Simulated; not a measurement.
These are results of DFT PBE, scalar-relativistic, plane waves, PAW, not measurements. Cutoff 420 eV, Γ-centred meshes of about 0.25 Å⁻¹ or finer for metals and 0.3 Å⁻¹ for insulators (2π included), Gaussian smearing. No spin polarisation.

Temperature and zero-point effects are left out.

Compare these two cells of MgReP3, each relaxed at this level.

A.

```yaml
crystal:
  lattice:
    - [2.69818, 1.55779, 3.62573]
    - [-2.69818, 1.55779, 3.62573]
    - [0.00000, -3.11559, 3.62573]
  atoms:
    - { symbol: Mg, position: [0.48618, 0.48618, 0.48618] }
    - { symbol: Re, position: [0.07305, 0.07305, 0.07305] }
    - { symbol: P, position: [0.12742, 0.55303, 0.12742] }
    - { symbol: P, position: [0.55303, 0.12742, 0.12742] }
    - { symbol: P, position: [0.12742, 0.12742, 0.55303] }
```

B.

```yaml
crystal:
  lattice:
    - [2.74743, 1.58623, 3.52360]
    - [-2.74743, 1.58623, 3.52360]
    - [0.00000, -3.17246, 3.52360]
  atoms:
    - { symbol: Mg, position: [0.11613, 0.11613, 0.11613] }
    - { symbol: Re, position: [0.43289, 0.43289, 0.43289] }
    - { symbol: P, position: [0.50740, 0.90709, 0.50740] }
    - { symbol: P, position: [0.90709, 0.50740, 0.50740] }
    - { symbol: P, position: [0.50740, 0.50740, 0.90709] }
```

Question: Which form is favoured at zero pressure, and by what margin per atom?

Answer: B is lower, by 175 meV/atom. A has space group R3m (No. 160), 18.3 Å³/atom and no gap on its mesh; B has space group R3m (No. 160), 18.4 Å³/atom and no gap. Counting P atoms around Mg and Re (those within 1.25 times the shortest such distance or 1.15 times the sum of covalent radii; a plus sign parts nearer from farther groups), A has Mg 3+6, Re 6 and B has Mg 3+6, Re 3+3. A and B both hold P–P units of three or more atoms. In A, Mg has 3 P at 2.71 Å, 6 P at 2.99 Å and 3 Re at 3.23 Å; Re is surrounded by 3 P at 2.33 Å, 3 P at 2.51 Å and 3 Mg at 3.23 Å; P has 2 P at 2.30 Å, 1 Re at 2.33 Å, 1 Re at 2.51 Å, 1 Mg at 2.71 Å and 2 Mg at 2.99 Å. In B, Mg is surrounded by 3 P at 2.78 Å, 6 P at 3.15 Å and 4 Re at 3.18–3.35 Å; Re is surrounded by 3 P at 2.32 Å, 3 P at 2.54 Å and 4 Mg at 3.18–3.35 Å; P is surrounded by 2 P at 2.20 Å, 1 Re at 2.32 Å, 1 Re at 2.54 Å, 1 Mg at 2.78 Å and 2 Mg at 3.15 Å. Both come from trial cells of a structure search.

Spin–orbit coupling, which can matter for Re, is left out. Trial moments fell under 0.15 μB along the way in R3m; another start might hold them. With atoms moved at random, B came back, yet its phonons dip to 13i cm⁻¹, so its stability is open. Other cells relaxed within their symmetry can be saddle points.

Wall times, where recorded: PBE single point (2 runs, 5 atoms), 26 to 29 s each on one thread; PBE cell relaxation (2 runs, 5 atoms), 18 to 47 s each on one thread; PBE phonon run, 3.4 min on 3 threads. They ran on Arm Neoverse V1. Launch command of the longest: `dft run input.yaml --threads 3 --pin off --max-ram 7680MiB --backend cpu --events-out ev --progress --plain --runs-dir out`. The times give a sense of scale, and aren't a controlled comparison. The hosts were shared, and the program was a development build.
